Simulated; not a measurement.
**Relaxing BaAlSiH**

The calculation used DFT PBE, scalar-relativistic, plane waves, PAW. Cutoff 420 eV, Γ-centred k mesh, Gaussian smearing, no spin polarisation in the final step.

BaAlSiH was placed on the sites of a reported SrCuSF cell (P4/nmm, No. 129), with Ba in place of Sr, Al in place of Cu, Si in place of S, H in place of F, at a guessed volume.

```xyz
8
Lattice="4.2460 0.0000 0.0000 0.0000 4.2460 0.0000 0.0000 0.0000 9.2938" Properties=species:S:1:pos:R:3 pbc="T T T"
Ba    2.1230    0.0000    1.5586
Ba    0.0000    2.1230    7.7353
Al    2.1230    2.1230    0.0000
Al    0.0000    0.0000    0.0000
Si    2.1230    0.0000    6.1785
Si    0.0000    2.1230    3.1153
H     2.1230    2.1230    4.6469
H     0.0000    0.0000    4.6469
```

Cell and atoms relax at zero pressure; the relaxation can't lower the symmetry of the start. After a coarse first stage the cell is made exact in the group found at 0.06 Å.

Energies over the elements count from the elements' standard structures at the same level (H₂ as a molecule), with no empirical corrections.

Which crystal results?

It keeps P4/nmm (No. 129), but not the shape of the type it started on. Conventional cell: a = 4.220 Å, c = 9.725 Å. Ba is coordinated by 4 H at 2.63 Å; Al is coordinated by 4 Si at 2.58 Å and 4 Al at 2.98 Å; around Si lie 4 Al at 2.58 Å; H is coordinated by 4 Ba at 2.63 Å and 4 H at 2.98 Å.

```
Ba Al Si H
1.0
     4.22000    0.00000    0.00000
     0.00000    4.22000    0.00000
     0.00000    0.00000    9.72460
Ba Al Si H
2 2 2 2
Direct
  0.50000 0.00000 0.33888
  0.00000 0.50000 0.66112
  0.50000 0.50000 0.00000
  0.00000 0.00000 0.00000
  0.50000 0.00000 0.84660
  0.00000 0.50000 0.15340
  0.50000 0.50000 0.50000
  0.00000 0.00000 0.50000
```

What are its volume, energy, density and gap?

The volume per atom is 21.65 Å³, the density is 3.71 g/cm³ and the energy over the elements is -0.40 eV/atom. The gap on the 10×10×4 mesh is 0 eV (a metal).

The final run used a 10×10×4 mesh on its 8-atom cell and 0.10 eV smearing. The k mesh leaves about 4 meV/atom of noise in metals. A structure relaxed within its symmetry needn't be a true minimum.

Cost: 3 runs of about 3.4 core-minutes in all, on Arm Neoverse V2 (shared hosts).